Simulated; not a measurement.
**CuAgS₂: reading a single point**

```
Cu S Ag
1.0
     3.54696    0.00000    0.00000
    -1.77348    3.07176    0.00000
    -1.77348    1.02392    6.94308
Cu S Ag
1 2 1
Direct
  0.00000 0.00000 0.00000
  0.73000 0.27000 0.19000
  0.27400 0.72600 0.82200
  0.15500 0.84500 0.46500
```

Method: PBEsol, spin-orbit coupling; PAW, plane waves to 420 eV, 6×6×6 Γ-centred mesh, fermi-dirac occupations (width 0.0299 eV), atoms fixed.

The state carries no moments; the state need not be the lowest.

At the Fermi level: It is a metal, with about 3.7 states/eV a cell as the mean within 0.25 eV of the Fermi level, mostly S p (65 %) and Cu d (22 %).
Forces: The largest is on S2: 0.30 eV/Å, components (0.00, 0.00, 0.30). It makes 123° with the line to a nearest neighbour, Cu1 at 2.44 Å.
Charges: Bader charges in e: Cu +0.65, Ag +0.35, S -0.54 to -0.47. In the mean Cu gives up most and S takes most.
Stress: The pressure is -7.7 GPa (compression positive), so with the atoms held at these fractions the cell would first shrink. The principal stresses -10.9, -6.1, -6.1 GPa differ, so its shape would change too.

Origin: a known structure type with other elements, at an estimated volume, so it need not be a known compound. Caveats: the k mesh is coarse if the cell is a metal; the SCF threshold is loose for a stress.

The run behind this (4 atoms in its input) took 8.9 min (wall time) on 2 threads (processor not recorded). The program was a development build.
